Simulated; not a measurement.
# What strain does to BP (wurtzite)

BP (wurtzite), relaxed with r2SCAN. It is hexagonal, P6_3mc (No. 186); conventional cell a = 3.191 Å, c = 5.295 Å, 11.67 Å³ an atom. B has 4 P at 1.96–1.98 Å; P has 4 B at 1.96–1.98 Å.

The axes x, y and z are those of this cell:
```xyz
4
Lattice="3.1908 0.0000 0.0000 -1.5954 2.7633 0.0000 0.0000 0.0000 5.2954" Properties=species:S:1:pos:R:3 pbc="T T T"
B     0.0000    1.8422    0.0023
B     1.5954    0.9211    2.6500
P     0.0000    1.8422    1.9835
P     1.5954    0.9211    4.6312
```

Unstrained: The PBE gap is indirect, 1.038 eV (Γ to K), below the direct gap of 2.745 eV at Γ. The r2SCAN gap is indirect, 1.192 eV (Γ to K), below the direct gap of 2.902 eV at Γ. The HSE06 gap is indirect, 1.701 eV (Γ to K), below the direct gap of 3.625 eV at Γ. Meshes: PBE 12×12×6, r2SCAN 12×12×6, HSE06 6×6×4. Strains are changes of length per length, and xy shears are angles. After each strain the atoms were relaxed again with r2SCAN within the symmetry that the strain leaves, so tilts or polar shifts that break it weren't tested; points keep the names that they have in the unstrained zone. The calculation is spin-unpolarised, and the structure need not be a phase that has been made.

Changes of the least gap in eV (an overlap counts as a negative gap):
```json
{"strain": "xy shear, engineering strain (angle) +4.6 %", "volume change (%)": "-0.1", "space group": "P2_1", "PBE": "-0.511", "r2SCAN": "-0.523", "HSE06": "-0.483", "energy rise, r2SCAN (meV/atom)": "14.3"}
{"strain": "biaxial +4.23 % in x and y, z held", "volume change (%)": "+8.6", "space group": "P6_3mc", "PBE": "+0.019", "r2SCAN": "+0.025", "HSE06": "+0.058", "energy rise, r2SCAN (meV/atom)": "57.2"}
```

Xy shear, engineering strain (angle) +4.6 %. HSE06: the gap goes from 1.701 to 1.218 eV (-0.483 eV); the edges move from Γ → K to Γ → M [(-1/2, -1/2, 0)]; with r2SCAN the top three valence levels at Γ, grouped 2+1 from the top over 468 meV, become 1+1+1 over 692 meV. Stress change with r2SCAN, compression positive: xx +0.13, yy +0.55, zz -0.05, xy -8.51 GPa.

Biaxial +4.23 % in x and y, z held. HSE06: the gap goes from 1.701 to 1.759 eV (+0.058 eV); the edges move from Γ → K to Γ → M; with r2SCAN the top three valence levels at Γ, grouped 2+1 from the top over 468 meV, become 2+1 over 253 meV. Stress change with r2SCAN, compression positive: xx -16.90, yy -16.90, zz -1.18 GPa.

The meshes of the hybrids are coarse, so their gaps aren't converged to the digits shown.

The splittings at Γ are without spin-orbit coupling, which regroups them where it is of like size or larger.

Wall time of the runs with 4 atoms in the input: PBE single point (3 runs), 3.2 to 11 s each; r2SCAN single point (3 runs), 6.9 to 23 s each; HSE06 single point (3 runs), 40 s to 2.9 min each. They ran on 2 to 4 threads (processor not recorded). Launch command of the longest: `dft run input.yaml --threads 2 --pin off --max-ram 2211MiB --backend cpu --events-out ev --progress --plain --runs-dir out`. The times give a sense of scale, and aren't a controlled comparison. The program was a development build.
